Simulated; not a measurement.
Relaxed sheet of YbBrCl:

```yaml
crystal:
  lattice:
    - [3.93607, 0.00000, 0.00000]
    - [-1.96804, 3.40874, 0.00000]
    - [0.00000, 0.00000, 32.00000]
  periodic: [true, true, false]
  atoms:
    - { symbol: Yb, position: [0.00000, 0.00000, 0.50240] }
    - { symbol: Cl, position: [0.33333, 0.66667, 0.55199] }
    - { symbol: Br, position: [0.33333, 0.66667, 0.44561] }
```

Method: DFT PBE+D3(BJ), scalar-relativistic, plane waves, PAW. Settings: cutoff 420 eV, Γ-centred mesh 9×9×1 on the computed 3-atom cell, Gaussian smearing of 0.02 eV; no spin polarisation. The sheet is isolated along c (Coulomb cut-off).

Atoms relax at each strain; gaps are the least on the k mesh and, where one was run, the band path; stress is positive in compression. Unstrained, the thickness is 3.404 Å; its gap was read on the k mesh alone and doesn't compare with the rows, so it is left out.

**Question.** How does it respond to biaxial strain?

**Answer.** 
```tsv
strain (%)	ΔE (meV/cell)	σxx (N/m)	σyy (N/m)	gap	thickness (Å)
-4	62.3	2.01	2.01	0.70 eV	3.488
-2	15.1	0.93	0.93	0.78 eV	3.445
+2	13.7	-0.79	-0.79	0.93 eV	3.369
+4	53.3	-1.48	-1.48	1.00 eV	3.337
+7	155.4	-2.34	-2.34	0.86 eV	3.298
```

Spin-orbit coupling is left out, which matters for the bands of heavy elements. Without a Hubbard U the f levels lie too near the Fermi level, so gaps, band edges and the localisation of f electrons are unreliable. The sheet is a generated trial structure of the 1H type, which may not exist.

The stresses at ±2 % give slopes of 43 (xx) and 43 N/m (yy), which are C11 + C12 and C22 + C12 of the sheet. The energy agrees: (ΔE₊ + ΔE₋)/(ε²·A) with A = 13.42 Å² is 86 N/m, against their sum of 86 N/m.

Wall time of the runs with 3 atoms in the input, where recorded: PBE+D3(BJ) cell relaxation, 20 s; PBE+D3(BJ) relaxation (5 runs), 32 to 47 s each. They ran on 2 threads of Arm Neoverse V1. Launch command: `dft run input.yaml --threads 2 --pin off --max-ram 5632MiB --backend cpu --events-out ev --progress --plain --runs-dir out`. The times give a sense of scale, and aren't a controlled comparison. The hosts were shared, and the program was a development build.
